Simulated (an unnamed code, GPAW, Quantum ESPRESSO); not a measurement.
# Simulated XPS, UPS and emission spectra of BN, part 2 of 8

What would valence photoemission of BN look like, and what sets its shape?

unnamed code, Quantum ESPRESSO 7.5 and GPAW 26.7.0; DFT, PBE, plane-wave PAW, default files, scalar-relativistic (the session's first sound run).

So far: Set-up; Self-consistent run, DOS and bands.

The database entry behind the starting cell has ideal inner coordinates that were not refined, so it need not match the best structure at ambient conditions.

## 2. Self-consistent run, DOS and bands (continued)

Shapes are the site's partial DOS without matrix elements, which overweights lines from ligand s bands. Emission peaks, by row:

```
          line  energy (eV)  height (%)
           N K       -8.938       49.29
           N K       -7.788       44.68
           N K       -3.138         100
N K, E along x       -9.038        49.6
N K, E along x       -7.738       46.13
N K, E along x       -3.038       86.54
N K, E along y       -9.038        49.6
N K, E along y       -7.738       46.13
N K, E along y       -3.038       86.54
N K, E along z       -8.788       50.26
N K, E along z       -6.688       49.46
N K, E along z       -5.888       49.35
N K, E along z       -3.138       127.6
           B K       -15.19       68.67
           B K       -8.988       46.31
           B K       -7.688       40.84
           B K       -3.138         100
B K, E along x       -15.14       71.47
B K, E along x       -8.988       47.16
B K, E along x       -7.688       41.11
B K, E along x       -4.288       82.19
B K, E along x       -3.188       83.69
B K, E along y       -15.14       71.47
B K, E along y       -8.988       47.16
B K, E along y       -7.688       41.11
B K, E along y       -4.288       82.19
B K, E along y       -3.188       83.69
B K, E along z       -15.39       64.55
B K, E along z       -8.938       44.69
B K, E along z       -7.688        40.3
B K, E along z       -6.688       48.64
B K, E along z       -5.788       51.24
B K, E along z       -3.138       132.7
```

The spectra weight each projected shell by its atomic cross section (Dirac–Hartree–Slater) and angular factor, for linear light with the analyser at 30° from the polarisation. Broadening, on top of any smearing of the DOS itself: a Gaussian of 0.2 eV and a Lorentzian of 0.1 eV plus 0.03 times the binding energy (full widths), Fermi edge at 20 K. Curves are cut 10 eV under the photon energy, above any shell that the free atom's threshold puts out of reach, or at the lower edge of the window: 11.2 eV at 21.2 eV, 22 eV at 40.8 eV, 22 eV at 150 eV, 22 eV at 1486.7 eV and 22 eV at 8047.8 eV. Dipole terms alone, which is rough above 3 keV; no background, satellites or final-state effects.

Share of each shell in the spectrum's area (%), by photon energy:

| shell | 21.2 eV | 40.8 eV | 150 eV | 1486.7 eV | 8047.8 eV |
| --- | --- | --- | --- | --- | --- |
| N 2s | 0.0 | 9.9 | 38.0 | 81.2 | 89.2 |
| N 2p | 80.8 | 74.7 | 50.2 | 7.7 | 1.3 |
| B 2s | 2.7 | 5.0 | 8.7 | 10.9 | 9.5 |
| B 2p | 16.5 | 10.4 | 3.2 | 0.3 | 0.0 |

At this lattice the functional leaves a pressure of 8.0 GPa, which widens the bands against the functional's own equilibrium.

## 3. With PBEsol

This step: DFT, PBEsol, plane-wave PAW, default files, scalar-relativistic (unnamed code).

The run is repeated with PBEsol on the same cell, to see how much the levels hang on the functional.

input.yaml reads:

```yaml
crystal:
  lattice:
    - [2.536, 0.0, 0.0]
    - [-1.268, 2.196240424, 0.0]
    - [0.0, 0.0, 4.199]
  atoms:
    - { symbol: "N", position: [0.3333333333, 0.6666666667, 0.875] }
    - { symbol: "N", position: [0.6666666667, 0.3333333333, 0.375] }
    - { symbol: B, position: [0.3333333333, 0.6666666667, 0.5] }
    - { symbol: B, position: [0.6666666667, 0.3333333333, 0.0] }
kpoints:
  mp_grid: { grid: [12, 12, 6] }
  band_path:
    path:
      - [[0.0, 0.0, 0.0], [0.5, 0.0, 0.0], [0.333333, 0.333333, 0.0], [0.0, 0.0, 0.0], [0.0, 0.0, 0.5], [0.5, 0.0, 0.5], [0.333333, 0.333333, 0.5], [0.0, 0.0, 0.5]]
      - [[0.5, 0.0, 0.5], [0.5, 0.0, 0.0]]
      - [[0.333333, 0.333333, 0.5], [0.333333, 0.333333, 0.0]]
    npoints: 10
scf:
  occupations: { method: fermi_dirac, width: 0.02 }
  n_extra_bands: 12
hamiltonian:
  xc: pbesol
  pseudopotentials: { kind: paw }
output:
  forces: true
  stress: true
  dos:
    projected: true
    de: 0.05
    e_range: [-30, 12]
    nscf_kmesh: { grid: [24, 24, 10] }
  fatbands: true
```

Command:

```bash
$ dft run input.yaml --threads 2 --pin off --max-ram 6144MiB --backend cpu --events-out ev --progress --plain --runs-dir out
```

Numbers of over 12 decimals in the logs are rounded to 6 here.

The log of the run:

```text
[...]
Crystal: 4 atoms, lattice volume = 23.387 Å³
Basis set: ecut = 420 eV, 465 PW (Γ), exchange–correlation on 36×36×60 points (8 copies of the dense FFT grid, shifted against one another)
Bands: 20, of which v1, the nominal top of the filled ones, is band 8 counted from 1 (7 counted from 0)
Symmetry: 12 space group operations
[...]
k-points: 76 of 864 (time reversal used)
[...]
SCF iter   1: F=—  HF=-1067.612418 eV  |F-HF|=—  |Δ(HF+E_count)|=         —  Δρ=1.18e-2  dr2=2.49e-2  ethr=1.77e-3  ⟨swp⟩=4.8  Hψ=6887  notcnv=0  defer=107
[...]
SCF iter   6: F=-1067.604370 eV  HF=-1067.604370 eV  |F-HF|=2.14e-11  |Δ(HF+E_count)|=  8.40e-10  Δρ=6.17e-7  dr2=4.65e-11  ethr=8.73e-12  ⟨swp⟩=5.0  Hψ=5915  notcnv=0
SCF 1 converged in 6 iterations: F = -1067.604370 eV  dr2 = 4.65e-11
[...]
NSCF: frozen V_eff on 93 k-points
[...]
SCF converged after 6 iterations
Free energy (F): -1067.604370 eV
[...]
Internal energy: -1067.604370 eV  (E = F + TS)
E sigma→0 (E₀):  -1067.604370 eV
Fermi energy:    13.943878 eV
[...]
--- Forces (eV/Å), atoms counted from 1 ---
  atom   1  N     -0.00000000     0.00000000    -0.05903163
  atom   2  N      0.00000000    -0.00000000    -0.05903163
  atom   3  B      0.00000000    -0.00000000     0.05902500
  atom   4  B      0.00000000     0.00000000     0.05902500
  max |Σ_I F_I| component: 1.33e-5 eV/Å
--- Stress (GPa, compression-positive) ---
        2.287993       0.000000       0.000000
        0.000000       2.287993       0.000000
        0.000000       0.000000       1.288845
  P = ⅓ Tr σ = 1.9549 GPa (19.549 kbar)
--- Band table (eV; the first three rows and the last of 76) ---
  k-point 0: bands = [... 4 lower, 9.3054, 11.1986, 11.4496, 11.4496, 19.8350, 19.8350, 20.0094, 21.0733, ... 8 higher]
  k-point 1: bands = [... 4 lower, 9.4239, 10.2844, 11.2715, 11.2715, 20.0341, 20.0341, 20.3866, 21.0626, ... 8 higher]
  k-point 2: bands = [... 4 lower, 9.7623, 9.7623, 10.8193, 10.8193, 20.5891, 20.5891, 20.8389, 21.0356, ... 8 higher]
  k-point 75: bands = [... 4 lower, 3.5378, 3.5378, 8.3838, 8.3838, 20.7468, 20.7468, 21.5132, 21.5132, ... 8 higher]
```

Elapsed: 7 s, on 2 threads of Arm Neoverse V2, shared host; peak memory 0.31 GiB.

This step gave:

- free energy: -1067.6044 eV
- Fermi energy: 13.94 eV
- pressure: 1.955 GPa
- gap on the k-mesh: 4.988 eV
- share of occupied states in no projected shell: 0.0025 of the occupied states in the window
- gap on the path: 4.988 eV
- least direct gap on the path: 8.261 eV

Electronic bands along the path, in eV, zero at the valence-band maximum; v1 is the highest filled band, c1 the lowest empty one:

```
    point     v4     v3     v2     v1    c1
        Γ  -2.14  -0.25   0.00   0.00  8.38
  halfway  -3.87  -3.79  -1.62  -1.17  7.25
        M  -6.99  -5.06  -4.50  -2.15  6.62
  halfway  -6.64  -6.55  -4.68  -3.66  6.22
        K  -7.27  -5.57  -5.49  -5.49  4.99
  halfway  -5.77  -3.66  -2.23  -1.97  8.32
        Γ  -2.14  -0.25   0.00   0.00  8.38
  halfway  -1.88  -1.88  -0.38  -0.38  8.82
        A  -1.19  -1.19  -1.19  -1.19  9.54
  halfway  -4.15  -4.15  -2.71  -2.71  7.86
        L  -3.83  -3.83  -3.61  -3.61  6.49
  halfway  -5.84  -5.84  -3.23  -3.23  7.91
        H  -7.91  -7.91  -3.07  -3.07  9.30
  halfway  -4.39  -4.39  -3.53  -3.53  8.80
        A  -1.19  -1.19  -1.19  -1.19  9.54
jump to L  -3.83  -3.83  -3.61  -3.61  6.49
  halfway  -5.55  -4.73  -3.56  -2.71  6.74
        M  -6.99  -5.06  -4.50  -2.15  6.62
jump to H  -7.91  -7.91  -3.07  -3.07  9.30
  halfway  -8.31  -6.41  -4.10  -4.10  6.59
        K  -7.27  -5.57  -5.49  -5.49  4.99
```

Of the projections kept (N s, N p, B s, B p, not projected), the largest for each band there; the rest of the weight can lie on other orbitals:

```
point        v4        v3        v2        v1        c1
    Γ  N p 0.75  N p 0.88  N p 0.91  N p 0.91  B p 0.89
    M  N p 0.66  N p 0.65  N p 0.61  N p 0.76  B p 0.40
    K  N p 0.62  N p 0.68  N p 0.65  N p 0.65  B p 0.55
    Γ  N p 0.75  N p 0.88  N p 0.91  N p 0.91  B p 0.89
    A  N p 0.81  N p 0.81  N p 0.81  N p 0.81  B p 0.37
    L  N p 0.68  N p 0.68  N p 0.72  N p 0.72  B p 0.56
```

The electronic bands as a text plot (rows in eV, shown from -8.0 to 9.7 only):

```
    9.3 |                        ++++         +++    ++++
    8.6 |+                ++ ++++    ++      +   ++++        +
    7.8 | +++            +  +               +
    7.1 |    +++ ++                    +++                    +
    6.3 |       +       +                 ++             ++++  +
    5.6 |          +   +
    4.9 |           +++                                         +
    4.1 |
    3.4 |
    2.7 |
    1.9 |
    1.2 |
    0.5 |
   -0.3 |***                *****
   -1.0 | ***              **    ***                   **
   -1.7 |  * ****         **   *** ***                **
   -2.5 |** **   **      ******       *              **    **
   -3.2 | *** *         **  *    *   * **  ******** **   **  *
   -4.0 |  * * **  *   ** *           ******       *     * *  *
   -4.7 |    ******** ** * *      *                 *     ***  *
   -5.4 |   *    ** *** * **       ****     *      * **** *     *
   -6.2 |     *    ** **                     *    *        *   *
   -6.9 |      ****** ** **       *              *  *       * *
   -7.6 |    * ******** **       *     *      ***  *        **  *
         Γ      M    K        Γ   A       L    H       A|L M|H  K
```

Simulated valence spectra by photon energy, shown to 13 eV, since a deeper line would dwarf them at some energies; the 100 % can be that line's tail at the edge; this run's widths, added to any smearing of the DOS itself: Gaussian 0.3 eV, Lorentzian 0.1 eV plus 0.05 an eV of depth. The intensity by binding energy, zero at the valence-band maximum; values in % of the maximum within 13 eV:

| binding energy (eV) | 21.2 eV | 60 eV | 1486.7 eV | 5414.7 eV |
| --- | --- | --- | --- | --- |
| -1 | 1.11 | 1.20 | 2.04 | 1.94 |
| 0 | 4.60 | 4.82 | 4.98 | 3.43 |
| 1 | 26.7 | 27.4 | 23.4 | 12.9 |
| 2 | 55.4 | 56.0 | 49.4 | 28.8 |
| 3 | 97.4 | 97.4 | 90.7 | 56.7 |
| 4 | 77.1 | 77.6 | 87.4 | 65.2 |
| 5 | 62.9 | 64.0 | 84.8 | 70.6 |
| 6 | 51.7 | 53.8 | 86.9 | 79.8 |
| 7 | 44.9 | 47.8 | 89.4 | 86.8 |
| 8 | 43.3 | 47.2 | 98.1 | 98.3 |
| 9 | 47.4 | 51.1 | 97.1 | 93.5 |
| 10 | 24.2 | 26.4 | 51.5 | 49.9 |
| 11 | 5.01 | 5.99 | 18.0 | 20.1 |
| 12 | - | 2.96 | 17.8 | 22.1 |

Spectra as before, but with a recipe of its own (widths, and in some runs the light), which changes peak heights and what is resolved: Gaussian 0.3 eV, Lorentzian 0.1 eV plus 0.05 times the binding energy, unpolarised light, analyser at 45°, Fermi edge at 300 K; some photon energies differ too.

The two runs compared:

```
                         quantity  this run  base run  difference
             gap on the path (eV)    4.9884    5.2181      -0.230
least direct gap on the path (eV)    8.2613    8.3547     -0.0934
           gap on the k-mesh (eV)    4.9884    5.2181      -0.230
```

The two runs differ clearly in the gap on the path: 4.99 eV against 5.22 eV.

At this level the gap is 4.99 eV on the path.

## 4. A coarser DOS mesh

This step: DFT, PBE, plane-wave PAW, default files, scalar-relativistic (unnamed code).

A coarser mesh is cheaper; this run shows what it does to the DOS.

input.yaml, the sections that differ from step 3:

```yaml
kpoints:
  mp_grid: { grid: [12, 12, 6] }
hamiltonian:
  xc: pbe
  pseudopotentials: { kind: paw }
output:
  forces: true
  stress: true
  dos:
    projected: true
    de: 0.05
    e_range: [-30, 12]
    nscf_kmesh: { grid: [6, 6, 4] }
# crystal, scf: as in step 3
```

The log of the run:

```text
[...]
Crystal: 4 atoms, lattice volume = 23.387 Å³
Basis set: ecut = 420 eV, 465 PW (Γ), exchange–correlation on 36×36×60 points (8 copies of the dense FFT grid, shifted against one another)
Bands: 20, of which v1, the nominal top of the filled ones, is band 8 counted from 1 (7 counted from 0)
Symmetry: 12 space group operations
[...]
k-points: 76 of 864 (time reversal used)
[...]
SCF iter   1: F=—  HF=-1084.470307 eV  |F-HF|=—  |Δ(HF+E_count)|=         —  Δρ=3.05e-3  dr2=1.12e-3  ethr=1.77e-3  ⟨swp⟩=4.8  Hψ=6906  notcnv=0  defer=113
[...]
SCF iter   6: F=-1084.470763 eV  HF=-1084.470763 eV  |F-HF|=2.96e-12  |Δ(HF+E_count)|=   1.66e-9  Δρ=4.56e-7  dr2=2.76e-11  ethr=6.87e-12  ⟨swp⟩=5.1  Hψ=5868  notcnv=0
SCF 1 converged in 6 iterations: F = -1084.470763 eV  dr2 = 2.76e-11
[...]
SCF converged after 6 iterations
Free energy (F): -1084.470763 eV
[...]
Internal energy: -1084.470763 eV  (E = F + TS)
E sigma→0 (E₀):  -1084.470763 eV
Fermi energy:    14.102994 eV
[...]
--- Forces (eV/Å), atoms counted from 1 ---
  atom   1  N     -0.00000000     0.00000000    -0.05538054
  atom   2  N      0.00000000    -0.00000000    -0.05538054
  atom   3  B     -0.00000000    -0.00000000     0.05537628
  atom   4  B      0.00000000     0.00000000     0.05537628
  max |Σ_I F_I| component: 8.53e-6 eV/Å
--- Stress (GPa, compression-positive) ---
        8.364225       0.000000      -0.000000
        0.000000       8.364225       0.000000
        0.000000       0.000000       7.211428
  P = ⅓ Tr σ = 7.9800 GPa (79.800 kbar)
--- Band table (eV; the first three rows and the last of 76) ---
  k-point 0: bands = [... 4 lower, 9.3605, 11.2472, 11.4939, 11.4939, 19.9482, 19.9482, 20.1246, 21.1760, ... 8 higher]
  k-point 1: bands = [... 4 lower, 9.4785, 10.3398, 11.3168, 11.3168, 20.1480, 20.1480, 20.5056, 21.1679, ... 8 higher]
  k-point 2: bands = [... 4 lower, 9.8153, 9.8153, 10.8671, 10.8671, 20.7040, 20.7040, 20.9628, 21.1476, ... 8 higher]
  k-point 75: bands = [... 4 lower, 3.6778, 3.6778, 8.4436, 8.4436, 20.8846, 20.8846, 21.7440, 21.7440, ... 8 higher]
```

Wall time 1.8 s (2 threads); peak memory 0.3 GiB.

This step gave:

```
free energy                                    : -1084.4708 eV
Fermi energy                                   : 14.10 eV
pressure                                       : 7.980 GPa
gap on the k-mesh                              : 5.218 eV
share of occupied states in no projected shell : 0.0026 of the occupied states in the window
```

Simulated valence spectra by photon energy, shown to 13 eV, since a deeper line would dwarf them at some energies; the 100 % can be that line's tail at the edge; this run's widths, added to any smearing of the DOS itself: Gaussian 0.35 eV, Lorentzian 0.05 eV plus 0.08 an eV of depth. Table of intensity by binding energy, zero at the valence-band maximum; values in % of the maximum within 13 eV:

| binding energy (eV) | 21.2 eV | 150 eV | 1486.7 eV | 2984.3 eV | 5950 eV |
| --- | --- | --- | --- | --- | --- |
| -1 | 1.18 | 1.51 | 2.53 | 2.58 | 2.61 |
| 0 | 2.88 | 3.26 | 3.65 | 3.45 | 3.37 |
| 1 | 22.3 | 22.6 | 12.3 | 8.70 | 7.03 |
| 2 | 50.6 | 50.4 | 30.2 | 22.7 | 19.2 |
| 3 | 94.5 | 94.5 | 67.2 | 54.7 | 48.9 |
| 4 | 72.3 | 74.5 | 67.3 | 59.6 | 56.0 |
| 5 | 57.2 | 61.7 | 69.1 | 64.6 | 62.6 |
| 6 | 52.9 | 61.3 | 85.3 | 83.4 | 82.7 |
| 7 | 40.3 | 49.9 | 79.8 | 79.6 | 79.6 |
| 8 | 39.5 | 52.9 | 95.3 | 96.5 | 97.1 |
| 9 | 46.4 | 59.3 | 99.1 | 98.9 | 98.7 |
| 10 | 16.7 | 22.6 | 41.9 | 42.5 | 42.8 |
| 11 | 4.39 | 8.22 | 23.3 | 25.0 | 26.0 |
| 12 | - | 6.93 | 27.7 | 30.8 | 32.5 |

Spectra as before, but with a recipe of its own (widths, and in some runs the light), which changes peak heights and what is resolved: Gaussian 0.35 eV, Lorentzian 0.05 eV plus 0.08 times the binding energy, linear light, analyser at 0°, Fermi edge at 77 K; some photon energies differ too.

(Part 2 of 8 ends here.)

[Logs are printed without paths, hosts, clocks, repeated set-up lines and the standing remarks that a program may print on its own settings, such as how far it seeks lower states.]

[Hosts, paths, dates, database ids (printed as entryN), source tags and the programs' standing remarks are cut or masked in the printed files.]

[Maps of the electrostatic potential energy from the unnamed code leave out the sawtooth potential of an applied field or a dipole correction, so their vacuum need not be flat; work functions include it.]

[Peak lists hold at most the 14 tallest peaks of each spectrum; further lines can be left out.]
